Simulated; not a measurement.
## Notes on Fe₂Si

```
Si Fe
1.0
    -2.82559    2.82559    2.34996
     2.82559   -2.82559    2.34996
     2.82559    2.82559   -2.34996
Si Fe
2 4
Direct
  0.25000 0.25000 0.00000
  0.75000 0.75000 0.00000
  0.66610 0.16610 0.83220
  0.16610 0.33390 0.50000
  0.33390 0.83390 0.16780
  0.83390 0.66610 0.50000
```

Level: PBE, no spin polarisation; 420 eV; 9×9×9 Γ-centred mesh; fermi-dirac occupations (width 0.0204 eV); the program, fixed geometry.

- Stress: The pressure is -20.4 GPa (compression positive), so with the atoms held at these fractions the cell would first shrink. The principal stresses -24.9, -24.9, -11.4 GPa differ, so its shape would change too.
- Electronic structure: It is a metal, with about 16 states/eV a cell as the mean within 0.25 eV of the Fermi level, mostly Fe d (97 %).
- Forces: The largest is on Fe4 (and as large on other atoms): 0.44 eV/Å, components (0.31, -0.31, 0.00). It makes 106° with the line to a nearest neighbour, Si1 at 2.41 Å.
- Charges: Bader charges in e: Fe +0.03, Si -0.06. In the mean Fe gives up most and Si takes most.
- Formation energy: 0.06 eV an atom against the elements' usual phases (free molecules for gases, crystals otherwise, with no correction for O₂ or N₂), so at this geometry it isn't bound against them. Relaxing would lower it.

Origin: a known structure type with other elements, at an estimated volume, so it need not be a known compound. Caveats: no spin polarisation, so a magnetic state may lie lower; atoms or cell far from equilibrium.

Cost: the run behind this (6 atoms in its input) took 77 s of wall time on one thread (processor not recorded). The program was a development build.
